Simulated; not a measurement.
Elastic constants of Na3IO: input and output

The calculation used an electronic-structure code, DFT PBE, scalar-relativistic, plane waves, PAW.

Launched with:
```bash
dft run input.yaml --threads 1 --pin off --max-ram 1228MiB --backend cpu --events-out ev --progress --plain --runs-dir out
```

Input (bare energies are in eV):
```yaml
crystal:
  lattice:
    - [4.7359, 0.0, 0.0]
    - [0.0, 4.7359, 0.0]
    - [0.0, 0.0, 4.7359]
  atoms:
    - { symbol: I, position: [0.0, 0.0, 0.0] }
    - { symbol: O, position: [0.5, 0.5, 0.5] }
    - { symbol: Na, position: [0.5, 0.5, 0.0] }
    - { symbol: Na, position: [0.5, 0.0, 0.5] }
    - { symbol: Na, position: [0.0, 0.5, 0.5] }
basis:
  ecutwfc: 420
kpoints:
  mp_grid: { grid: [6, 6, 6] }
hamiltonian:
  xc: pbe
scf:
  occupations: { method: fixed }
output:
  forces: true
  stress: true
  eigenvalues: true
elastic:
  mode: relaxed_ion
  stencil: two_point
```

From the output:
```
--- Elastic constants: 2 strain directions × 2 members + reference (group order 48) ---
  dense FFT box of the reference and of every strained cell: 32×32×32
  strains applied: 11, 23; error gains: componentwise 1.00 (the most a stress slope's error grows in a printed constant), spectral 1.73 (1 for all six strains in a standard setting)
  C = ∂σ_k/∂η_j (tension-positive GPa; Voigt order 11 22 33 23 13 12):
        53.148     17.319     17.319     -0.000     -0.000     -0.000
        17.319     53.148     17.319     -0.000     -0.000     -0.000
        17.319     17.319     53.148     -0.000     -0.000     -0.000
        -0.000     -0.000     -0.000     22.004      0.000      0.000
         0.000      0.000     -0.000      0.000     22.004     -0.000
        -0.000     -0.000     -0.000      0.000      0.000     22.004
  reference stress σ⁰ (GPa):     -0.001     -0.001     -0.001      0.000     -0.000     -0.000
  C* (energy form; C + prestress term) asymmetry max|C*_kj − C*_jk| = 7.105e-15 GPa — a small one proves nothing (zero by symmetry where the batch's group is 432, −43m or m−3m); a large one is finite-difference/SCF noise where every solve ...
  moduli (Voigt/Reuss/Hill, GPa): K = 29.26/29.26/29.26   G = 20.37/20.16/20.27   E = 49.39   ν = 0.219
  mechanically stable: yes (min eigenvalue of sym C = 22.00 GPa)
  strain η (Voigt 11):  stress-route row diagonal C_11 = 53.15 GPa, energy-path curvature d²(F+E_count+ΔE)/dδ²/Ω₀ = 53.81 GPa
         δ    σ_11 (GPa) F (eV) n_scf n_hpsi n_pw
    -2.000e-3      -0.1088      -12543.3999039      10   23750   2103   relax 0 steps, max|allowed force component| 7.41e-29 eV/Å
     2.000e-3       0.1038      -12543.3998887      10   22740   2103   relax 0 steps, max|allowed force component| 5.56e-30 eV/Å
  strain η (Voigt 23):  stress-route row diagonal C_44 = 22.00 GPa, energy-path curvature d²(F+E_count+ΔE)/dδ²/Ω₀ = 22.06 GPa
         δ    σ_23 (GPa) F (eV) n_scf n_hpsi n_pw
    -2.000e-3      -0.0440      -12543.3999400      10   30981   2103   relax 0 steps, max|allowed force component| 2.83e-28 eV/Å
     2.000e-3       0.0440      -12543.3999400      10   27725   2103   relax 0 steps, max|allowed force component| 1.41e-28 eV/Å
```

The cell is the ideal cubic antiperovskite prototype; whether it is the stable structure of this composition wasn't checked.

Run time: the PBE elastic-constant run behind this (5 atoms in its input) needed 73 s on one thread (processor not recorded). The program was a development build.
